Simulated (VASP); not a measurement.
# Nb: Nb into a neighbouring Nb vacancy, part 4 of 5

Aim: the barrier for one hop in Nb: Nb into a neighbouring Nb vacancy.

VASP 6.6.1; PBEsol; plane waves and PAW (Nb_pv).

So far. Step 3 (Relax the start): The run ended after 11 ionic steps, 0.454 eV below its first step, once the forces on the free atoms met EDIFFG = -0.05. Step 4 (Relax the end): The run ended after 11 ionic steps, 0.456 eV below its first step, once the forces on the free atoms met EDIFFG = -0.05.

## 5. Nudged elastic band

Images on a straight line between the ends relax across the path, while springs keep them spaced along it.

INCAR reads:

```
SYSTEM = Nb
PREC = Normal
ENCUT = 280
EDIFF = 1E-05
NELM = 120
ISMEAR = 1
SIGMA = 0.15
LREAL = Auto
ALGO = Fast
GGA = PS
NBANDS = 342
LASPH = .TRUE.
LWAVE = .FALSE.
LCHARG = .FALSE.
NCORE = 2
IMAGES = 3
SPRING = -5
IBRION = 1
POTIM = 0.3
NSW = 50
EDIFFG = -0.05
ISYM = 0
ISIF = 0
```

POSCAR reads:

```
Nb
1.0
    9.8574587496      0.0000000000      0.0000000000
    0.0000000000      9.8574587496      0.0000000000
    0.0000000000      0.0000000000      9.8574587496
Nb
53
Direct
    0.3322780377      0.9991349360      0.9994287991
    0.6671113069      0.9987436693      0.9984929170
    0.0002210570      0.3319555920      0.9994303611
    0.9995304418      0.0001126357      0.3308258590
    0.1590767271      0.1591292528      0.1593166612
    0.3317616308      0.3311183331      0.0002748566
    0.3314070756      0.0001060528      0.3313322791
    0.4998259120      0.1663180400      0.1669086572
    0.6684194833      0.3306633651      0.9997360377
    0.6679089695      0.9998620375      0.3303854548
    0.8400657338      0.1584669263      0.1581424195
    0.0008307998      0.6667773326      0.9989297085
    0.0002803456      0.3318857579      0.3311455569
    0.1680783556      0.4994653471      0.1674249376
    0.3325064704      0.6677784703      0.0001259125
    0.9995698453      0.0008051148      0.6657765420
    0.1669325103      0.1680816236      0.4993484581
    0.3341590248      0.3339270618      0.3345593590
    0.5007622529      0.4990189530      0.1676701281
    0.6691491985      0.6672168883      0.9996264124
    0.3311456796      0.0005185622      0.6678808582
    0.4994690440      0.1674472239      0.4999653517
    0.6657963553      0.3335567484      0.3337200471
    0.8332712179      0.4990243498      0.1666197051
    0.6679241878      0.0003126067      0.6668246926
    0.8320945888      0.1678591998      0.4985430406
    0.0007038998      0.6683065266      0.3305129920
    0.1598418122      0.8400624512      0.1585556894
    0.9999653389      0.3323750347      0.6676126847
    0.1676872337      0.5008625363      0.5001211027
    0.3346838856      0.6658640508      0.3343872089
    0.5003538340      0.8316178697      0.1669329583
    0.1587347895      0.1597181880      0.8403493108
    0.3339935678      0.3348767033      0.6664007731
    0.5004312341      0.5001889065      0.5002481250
    0.6664925684      0.6653502455      0.3334072309
    0.8407663295      0.8395961473      0.1572762729
    0.4995149118      0.1671746921      0.8323317204
    0.6657353857      0.3344845609      0.6656466861
    0.8331430272      0.5005621585      0.4992969959
    0.8402657737      0.1589893645      0.8394282642
    0.0004822136      0.6690300406      0.6673530964
    0.1675603000      0.8333002006      0.4991879024
    0.1679674132      0.4999517285      0.8326278072
    0.3348561418      0.6664964990      0.6659280029
    0.4999868305      0.8332537068      0.4994525468
    0.5005762234      0.4997370892      0.8331201125
    0.6663343264      0.6660683949      0.6649620318
    0.8327650686      0.8328059282      0.4982716145
    0.8331462065      0.4996560123      0.8318315512
    0.1594817600      0.8411024038      0.8398527756
    0.5002263338      0.8322433620      0.8317742018
    0.8410869951      0.8405257040      0.8387348268
```

KPOINTS reads:

```
Automatic mesh
0
Monkhorst-Pack
2 2 2
0 0 0
```

00/POSCAR reads:

```
Nb
1.0
    9.8574587496      0.0000000000      0.0000000000
    0.0000000000      9.8574587496      0.0000000000
    0.0000000000      0.0000000000      9.8574587496
Nb
53
Direct
    0.3322780377      0.9991349360      0.9994287991
    0.6671113069      0.9987436693      0.9984929170
    0.0002210570      0.3319555920      0.9994303611
    0.9995304418      0.0001126357      0.3308258590
    0.1590767271      0.1591292528      0.1593166612
    0.3317616308      0.3311183331      0.0002748566
    0.3314070756      0.0001060528      0.3313322791
    0.4998259120      0.1663180400      0.1669086572
    0.6684194833      0.3306633651      0.9997360377
    0.6679089695      0.9998620375      0.3303854548
    0.8400657338      0.1584669263      0.1581424195
    0.0008307998      0.6667773326      0.9989297085
    0.0002803456      0.3318857579      0.3311455569
    0.1680783556      0.4994653471      0.1674249376
    0.3325064704      0.6677784703      0.0001259125
    0.9995698453      0.0008051148      0.6657765420
    0.1669325103      0.1680816236      0.4993484581
    0.3341590248      0.3339270618      0.3345593590
    0.5007622529      0.4990189530      0.1676701281
    0.6691491985      0.6672168883      0.9996264124
    0.3311456796      0.0005185622      0.6678808582
    0.4994690440      0.1674472239      0.4999653517
    0.6657963553      0.3335567484      0.3337200471
    0.8332712179      0.4990243498      0.1666197051
    0.6679241878      0.0003126067      0.6668246926
    0.8320945888      0.1678591998      0.4985430406
    0.0007038998      0.6683065266      0.3305129920
    0.1598418122      0.8400624512      0.1585556894
    0.9999653389      0.3323750347      0.6676126847
    0.1676872337      0.5008625363      0.5001211027
    0.3346838856      0.6658640508      0.3343872089
    0.5003538340      0.8316178697      0.1669329583
    0.1587347895      0.1597181880      0.8403493108
    0.3339935678      0.3348767033      0.6664007731
    0.5004312341      0.5001889065      0.5002481250
    0.6664925684      0.6653502455      0.3334072309
    0.8407663295      0.8395961473      0.1572762729
    0.4995149118      0.1671746921      0.8323317204
    0.6657353857      0.3344845609      0.6656466861
    0.8331430272      0.5005621585      0.4992969959
    0.8402657737      0.1589893645      0.8394282642
    0.0004822136      0.6690300406      0.6673530964
    0.1675603000      0.8333002006      0.4991879024
    0.1679674132      0.4999517285      0.8326278072
    0.3348561418      0.6664964990      0.6659280029
    0.4999868305      0.8332537068      0.4994525468
    0.5005762234      0.4997370892      0.8331201125
    0.6663343264      0.6660683949      0.6649620318
    0.8327650686      0.8328059282      0.4982716145
    0.8331462065      0.4996560123      0.8318315512
    0.1594817600      0.8411024038      0.8398527756
    0.5002263338      0.8322433620      0.8317742018
    0.8410869951      0.8405257040      0.8387348268
```

01/POSCAR reads:

```
Nb
1.0
    9.8574587496      0.0000000000      0.0000000000
    0.0000000000      9.8574587496      0.0000000000
    0.0000000000      0.0000000000      9.8574587496
Nb
53
Direct
    0.3307298543      1.0011131366      1.0014101060
    0.6670099910      0.9987659790      0.9982378374
    0.0022344221      0.3305497982      1.0012500221
    1.0012192579      0.0018773036      0.3295803426
    0.1210417270      0.1212740274      0.1212413267
    0.3307065927      0.3297993004      0.0019147274
    0.3297753787      0.0016468151      0.3300280282
    0.4996139254      0.1661694499      0.1664608696
    0.6681344302      0.3314235085      0.9991368527
    0.6673942714      0.9994782870      0.3309060556
    0.8384865972      0.1603989021      0.1598100939
    0.0005630920      0.6668949381      0.9990733610
    0.0020751089      0.3303730818      0.3296843925
    0.1677867813      0.4993918240      0.1674111712
    0.3330253154      0.6674763943      0.0000306403
    0.9994707828      0.0005265412      0.6659694985
    0.1667984209      0.1677298192      0.4993184548
    0.3320542963      0.3317459527      0.3323314028
    0.5002517561      0.4985922934      0.1671562742
    0.6687159422      0.6669446557      0.9992819863
    0.3318715794      0.0001859946      0.6675181918
    0.4990807458      0.1671545100      0.4991019640
    0.6660263133      0.3334967149      0.3332612770
    0.8338371889      0.4987860908      0.1663590472
    0.6676253676      0.0000420752      0.6663058334
    0.8327282765      0.1675049828      0.4980624733
    0.0002717039      0.6678078202      0.3315502922
    0.1613886427      0.8385493676      0.1608680249
    0.9999969056      0.3329115222      0.6672722760
    0.1675693685      0.5001576150      0.4998125082
    0.3344773130      0.6658926047      0.3343982796
    0.4997404428      0.8322164361      0.1666202930
    0.1608711380      0.1615775610      0.8387921434
    0.3342320519      0.3346466194      0.6663523860
    0.5006152314      0.5001932266      0.5000889356
    0.6665100947      0.6654491464      0.3332524976
    0.8391623157      0.8383402815      0.1594886033
    0.4993699745      0.1670102523      0.8325859590
    0.6661141535      0.3343025930      0.6652924475
    0.8330501102      0.5005942491      0.4994131678
    0.8390554332      0.1609745022      0.8378873661
    0.0003951808      0.6685233168      0.6673343869
    0.1672853644      0.8336740517      0.4992355570
    0.1678966422      0.4996794807      0.8334048262
    0.3347747445      0.6665370957      0.6662670142
    0.5000918677      0.8328462834      0.4996577922
    0.5009654917      0.4999405033      0.8327195754
    0.6665945650      0.6661839355      0.6650969619
    0.8326231380      0.8326915997      0.4987531496
    0.8332862900      0.5000007839      0.8317373910
    0.1613788719      0.8397401890      0.8388548512
    0.5004776639      0.8322661168      0.8318061760
    0.8390370245      0.8386124326      0.8369599266
```

02/POSCAR reads:

```
Nb
1.0
    9.8574587496      0.0000000000      0.0000000000
    0.0000000000      9.8574587496      0.0000000000
    0.0000000000      0.0000000000      9.8574587496
Nb
53
Direct
    0.3291816709      1.0030913373      1.0033914130
    0.6669086750      0.9987882888      0.9979827578
    0.0042477872      0.3291440044      1.0030696832
    1.0029080741      0.0036419715      0.3283348262
    0.0830067268      0.0834188020      0.0831659921
    0.3296515546      0.3284802678      0.0035545982
    0.3281436818      0.0031875774      0.3287237772
    0.4994019388      0.1660208598      0.1660130820
    0.6678493770      0.3321836520      0.9985376677
    0.6668795734      0.9990945366      0.3314266564
    0.8369074606      0.1623308779      0.1614777684
    0.0002953841      0.6670125436      0.9992170135
    0.0038698722      0.3288604056      0.3282232280
    0.1674952070      0.4993183010      0.1673974048
    0.3335441605      0.6671743183     -0.0000646318
    0.9993717204      0.0002479677      0.6661624550
    0.1666643316      0.1673780148      0.4992884514
    0.3299495678      0.3295648436      0.3301034466
    0.4997412594      0.4981656337      0.1666424202
    0.6682826859      0.6666724231      0.9989375602
    0.3325974791     -0.0001465730      0.6671555254
    0.4986924476      0.1668617960      0.4982385762
    0.6662562712      0.3334366814      0.3328025070
    0.8344031598      0.4985478319      0.1660983893
    0.6673265474     -0.0002284563      0.6657869742
    0.8333619642      0.1671507658      0.4975819060
   -0.0001604921      0.6673091137      0.3325875925
    0.1629354733      0.8370362841      0.1631803604
    1.0000284722      0.3334480098      0.6669318672
    0.1674515032      0.4994526937      0.4995039138
    0.3342707404      0.6659211586      0.3344093502
    0.4991270516      0.8328150024      0.1663076278
    0.1630074864      0.1634369340      0.8372349761
    0.3344705360      0.3344165356      0.6663039990
    0.5007992286      0.5001975467      0.4999297462
    0.6665276210      0.6655480473      0.3330977644
    0.8375583019      0.8370844157      0.1617009336
    0.4992250372      0.1668458124      0.8328401975
    0.6664929213      0.3341206250      0.6649382089
    0.8329571933      0.5006263398      0.4995293398
    0.8378450927      0.1629596398      0.8363464680
    0.0003081479      0.6680165930      0.6673156774
    0.1670104289      0.8340479028      0.4992832116
    0.1678258712      0.4994072328      0.8341818452
    0.3346933472      0.6665776924      0.6666060254
    0.5001969048      0.8324388600      0.4998630376
    0.5013547600      0.5001439174      0.8323190384
    0.6668548035      0.6662994761      0.6652318920
    0.8324812075      0.8325772712      0.4992346846
    0.8334263734      0.5003455556      0.8316432307
    0.1632759838      0.8383779741      0.8378569269
    0.5007289940      0.8322888717      0.8318381502
    0.8369870539      0.8366991613      0.8351850265
```

03/POSCAR reads:

```
Nb
1.0
    9.8574587496      0.0000000000      0.0000000000
    0.0000000000      9.8574587496      0.0000000000
    0.0000000000      0.0000000000      9.8574587496
Nb
53
Direct
    0.3276334875      1.0050695379      1.0053727199
    0.6668073591      0.9988105985      0.9977276782
    0.0062611524      0.3277382106      1.0048893442
    1.0045968902      0.0054066394      0.3270893099
    0.0449717267      0.0455635766      0.0450906576
    0.3285965164      0.3271612352      0.0051944689
    0.3265119850      0.0047283396      0.3274195263
    0.4991899523      0.1658722696      0.1655652944
    0.6675643239      0.3329437954      0.9979384827
    0.6663648754      0.9987107861      0.3319472571
    0.8353283239      0.1642628537      0.1631454428
    0.0000276763      0.6671301491      0.9993606660
    0.0056646355      0.3273477295      0.3267620636
    0.1672036326      0.4992447780      0.1673836384
    0.3340630056      0.6668722423     -0.0001599040
    0.9992726579     -0.0000306059      0.6663554116
    0.1665302422      0.1670262105      0.4992584480
    0.3278448394      0.3273837344      0.3278754905
    0.4992307626      0.4977389740      0.1661285663
    0.6678494296      0.6664001905      0.9985931342
    0.3333233788     -0.0004791406      0.6667928589
    0.4983041493      0.1665690821      0.4973751885
    0.6664862292      0.3333766479      0.3323437370
    0.8349691308      0.4983095730      0.1658377315
    0.6670277271     -0.0004989878      0.6652681149
    0.8339956518      0.1667965489      0.4971013386
   -0.0005926880      0.6668104073      0.3336248928
    0.1644823038      0.8355232005      0.1654926959
    1.0000600388      0.3339844973      0.6665914585
    0.1673336380      0.4987477724      0.4991953193
    0.3340641677      0.6659497125      0.3344204208
    0.4985136605      0.8334135688      0.1659949626
    0.1651438348      0.1652963070      0.8356778088
    0.3347090201      0.3341864518      0.6662556119
    0.5009832258      0.5002018668      0.4997705569
    0.6665451474      0.6656469483      0.3329430311
    0.8359542881      0.8358285500      0.1639132640
    0.4990801000      0.1666813726      0.8330944361
    0.6668716892      0.3339386571      0.6645839703
    0.8328642764      0.5006584304      0.4996455118
    0.8366347521      0.1649447775      0.8348055699
    0.0002211150      0.6675098692      0.6672969679
    0.1667354933      0.8344217538      0.4993308661
    0.1677551002      0.4991349850      0.8349588642
    0.3346119499      0.6666182890      0.6669450367
    0.5003019420      0.8320314367      0.5000682830
    0.5017440282      0.5003473316      0.8319185014
    0.6671150420      0.6664150166      0.6653668221
    0.8323392770      0.8324629427      0.4997162196
    0.8335664569      0.5006903272      0.8315490705
    0.1651730957      0.8370157593      0.8368590026
    0.5009803240      0.8323116265      0.8318701244
    0.8349370834      0.8347858899      0.8334101264
```

04/POSCAR reads:

```
Nb
1.0
    9.8574587496      0.0000000000      0.0000000000
    0.0000000000      9.8574587496      0.0000000000
    0.0000000000      0.0000000000      9.8574587496
Nb
53
Direct
    0.3260853041      1.0070477386      1.0073540268
    0.6667060432      0.9988329082      0.9974725986
    0.0082745175      0.3263324168      1.0067090052
    1.0062857064      0.0071713073      0.3258437935
    0.0069367266      0.0077083512      0.0070153231
    0.3275414783      0.3258422025      0.0068343397
    0.3248802881      0.0062691019      0.3261152753
    0.4989779657      0.1657236795      0.1651175068
    0.6672792708      0.3337039388      0.9973392977
    0.6658501773      0.9983270356      0.3324678579
    0.8337491873      0.1661948295      0.1648131172
   -0.0002400316      0.6672477546      0.9995043185
    0.0074593988      0.3258350534      0.3253008991
    0.1669120583      0.4991712549      0.1673698720
    0.3345818506      0.6665701663     -0.0002551761
    0.9991735954     -0.0003091795      0.6665483681
    0.1663961528      0.1666744061      0.4992284447
    0.3257401109      0.3252026253      0.3256475343
    0.4987202659      0.4973123144      0.1656147124
    0.6674161733      0.6661279579      0.9982487081
    0.3340492786     -0.0008117082      0.6664301925
    0.4979158511      0.1662763682      0.4965118008
    0.6667161872      0.3333166144      0.3318849669
    0.8355351018      0.4980713140      0.1655770736
    0.6667289069     -0.0007695193      0.6647492557
    0.8346293395      0.1664423319      0.4966207713
   -0.0010248840      0.6663117008      0.3346621930
    0.1660291344      0.8340101169      0.1678050314
    1.0000916055      0.3345209848      0.6662510498
    0.1672157728      0.4980428511      0.4988867248
    0.3338575951      0.6659782664      0.3344314915
    0.4979002693      0.8340121352      0.1656822973
    0.1672801833      0.1671556800      0.8341206414
    0.3349475042      0.3339563679      0.6662072249
    0.5011672231      0.5002061869      0.4996113675
    0.6665626737      0.6657458492      0.3327882978
    0.8343502743      0.8345726842      0.1661255944
    0.4989351627      0.1665169328      0.8333486747
    0.6672504570      0.3337566892      0.6642297317
    0.8327713594      0.5006905211      0.4997616837
    0.8354244116      0.1669299152      0.8332646718
    0.0001340822      0.6670031454      0.6672782584
    0.1664605578      0.8347956049      0.4993785207
    0.1676843292      0.4988627372      0.8357358832
    0.3345305526      0.6666588857      0.6672840480
    0.5004069792      0.8316240133      0.5002735284
    0.5021332965      0.5005507457      0.8315179643
    0.6673752806      0.6665305572      0.6655017522
    0.8321973464      0.8323486142      0.5001977547
    0.8337065404      0.5010350988      0.8314549103
    0.1670702076      0.8356535445      0.8358610782
    0.5012316541      0.8323343813      0.8319020986
    0.8328871128      0.8328726185      0.8316352262
```

PAW data sets: Nb_pv (PBE family, release 64).

On the command line:

```console
> mpirun -np 6 vasp_std
```

Output:

```text
[banner, memory and clock lines left out]
running    6 mpi-ranks, on    1 nodes
 each image running on    2 cores
[...]
01/POSCAR found :  1 types and      53 ions
 [... a notice as in an earlier step ...]

 LDA part: xc-table for (Slater+PW92), standard interpolation
[...]
00/POSCAR found :  1 types and      53 ions
[...]
04/POSCAR found :  1 types and      53 ions
 POSCAR, INCAR and KPOINTS ok, starting setup
[...]
entering main loop
       N       E                     dE             d eps       ncg     rms          rms(c)
DAV:   1     0.592926924079E+04    0.59293E+04   -0.20824E+05  2784   0.126E+03
DAV:   2    -0.760159478065E+02   -0.60053E+04   -0.58870E+04  2736   0.678E+02
DAV:   3    -0.542071589339E+03   -0.46606E+03   -0.43427E+03  4544   0.147E+02
DAV:   4    -0.595891467305E+03   -0.53820E+02   -0.47907E+02  4400   0.407E+01
DAV:   5    -0.600327068261E+03   -0.44356E+01   -0.41577E+01  4224   0.111E+01    0.137E+02
RMM:   6    -0.575472048530E+03    0.24855E+02   -0.42422E+01  3159   0.162E+01    0.565E+01
RMM:   7    -0.577436040921E+03   -0.19640E+01   -0.55234E+01  3415   0.155E+01    0.149E+01
RMM:   8    -0.569066264540E+03    0.83698E+01   -0.11666E+01  3405   0.921E+00    0.625E+00
[...]
RMM:  27    -0.569106671869E+03   -0.23077E-04   -0.23172E-04  1471   0.810E-03    0.142E-03
RMM:  28    -0.569106686202E+03   -0.14333E-04   -0.14455E-04  1402   0.669E-03    0.147E-03
RMM:  29    -0.569106696526E+03   -0.10323E-04   -0.10455E-04  1404   0.633E-03    0.110E-03
RMM:  30    -0.569106703426E+03   -0.69004E-05   -0.69409E-05  1573   0.538E-03
   1 F= -.56910670E+03 E0= -.56909974E+03  d E =-.569107E+03
[... from here on, the cycles between the ionic steps are left out ...]
   2 F= -.56921383E+03 E0= -.56920605E+03  d E =-.107126E+00
   3 F= -.56934708E+03 E0= -.56933744E+03  d E =-.133247E+00
   4 F= -.56938300E+03 E0= -.56937302E+03  d E =-.359240E-01
   5 F= -.56943709E+03 E0= -.56942717E+03  d E =-.540891E-01
   6 F= -.56946525E+03 E0= -.56945600E+03  d E =-.281604E-01
   7 F= -.56949685E+03 E0= -.56948884E+03  d E =-.315996E-01
   8 F= -.56951699E+03 E0= -.56950992E+03  d E =-.201416E-01
   9 F= -.56954348E+03 E0= -.56953766E+03  d E =-.264863E-01
  10 F= -.56956620E+03 E0= -.56956142E+03  d E =-.227198E-01
  11 F= -.56958531E+03 E0= -.56958128E+03  d E =-.191164E-01
  12 F= -.56960634E+03 E0= -.56960307E+03  d E =-.210290E-01
  13 F= -.56961829E+03 E0= -.56961536E+03  d E =-.119447E-01
  14 F= -.56963781E+03 E0= -.56963561E+03  d E =-.195259E-01
  15 F= -.56964031E+03 E0= -.56963813E+03  d E =-.250203E-02
  16 F= -.56964243E+03 E0= -.56964028E+03  d E =-.211191E-02
  17 F= -.56965559E+03 E0= -.56965393E+03  d E =-.131618E-01
  18 F= -.56966617E+03 E0= -.56966527E+03  d E =-.105805E-01
  19 F= -.56967097E+03 E0= -.56967054E+03  d E =-.480175E-02
  20 F= -.56967407E+03 E0= -.56967392E+03  d E =-.310019E-02
  21 F= -.56967932E+03 E0= -.56967969E+03  d E =-.525226E-02
  22 F= -.56968145E+03 E0= -.56968197E+03  d E =-.212518E-02
  23 F= -.56968329E+03 E0= -.56968390E+03  d E =-.183917E-02
 BRION: g(F)=  0.789E-03 g(S)=  0.000E+00
 BRIONS problems: POTIM should be increased
 retain N=  1 mean eig=16.64
 eig:  16.641
 reached required accuracy - stopping structural energy minimisation
```

It took 1.7 h on 6 MPI ranks of Intel Xeon Platinum 8259CL at 2.50GHz (Skylake/Cascade Lake), shared host; peak memory 1.9 GiB; 9.1 h of CPU time.

(Continued in part 5 of 5.)

[Lines on the potential files, build, host, timing and source positions are cut from VASP's logs without a mark.]

[Logs are printed without paths, hosts, clocks, repeated set-up lines and the standing remarks that a program may print on its own settings, such as how far it seeks lower states.]

[Hosts, paths, dates, database ids (printed as entryN), source tags and the programs' standing remarks are cut or masked in the printed files.]

[Runs that stopped without an error message from VASP are left out.]
